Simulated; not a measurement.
# Is this Cd₃Se₂S stable against decomposition?

The calculation used an electronic-structure code, DFT PBE, scalar-relativistic, plane waves, PAW. Settings: cutoff 420 eV, Γ-centred meshes spaced at most about 0.3 Å⁻¹ (2π included), Gaussian smearing. No spin polarisation.

Energies over the elements count from the elements' standard structures at the same level, with no fitted energy shifts.

All energies are static (0 K, no zero-point motion). The reference forms of S and Se are held partly by dispersion forces, which this level lacks.

The competitors are the elements and 6 reference phases of this chemical system (from databases or known types: Cd2S, Cd2SeS, CdS, CdS2, CdSe, CdSe2), relaxed at the same level; other known phases may be missing.

The candidate was reached from: Se and S ordered on zinc blende sites.

```
Cd Se S
1.0
     4.31558    0.00000    0.00000
    -2.15779    3.73740    0.00000
     0.00000    0.00000   10.58610
Cd Se S
3 2 1
Direct
  0.33333 0.66667 0.00029
  0.66667 0.33333 0.65784
  0.00000 0.00000 0.34242
  0.66667 0.33333 0.91133
  0.33333 0.66667 0.25318
  0.00000 0.00000 0.58495
```

Task: Is it stable, and against what?

Result: Not stable. Its formation energy is -0.634 eV/atom. The lowest competing mixture at this composition is this:

```json
{"phase": "CdS", "space group": "P6_3mc (No. 186)", "source": "COD", "share of atoms": "0.3333", "ΔE_f (eV/atom)": "-0.660"}
{"phase": "CdSe", "space group": "F-43m (No. 216)", "source": "Materials Project", "share of atoms": "0.6667", "ΔE_f (eV/atom)": "-0.633"}
```

The mixture lies at -0.642 eV/atom, and the candidate lies 8 meV/atom above it (7 meV/atom from unrounded values). The candidate matches no cell in the subsets of the Crystallography Open Database and the Materials Project at hand. Such a margin is small enough for a metastable phase. Whether it is a true minimum wasn't tested by phonons.
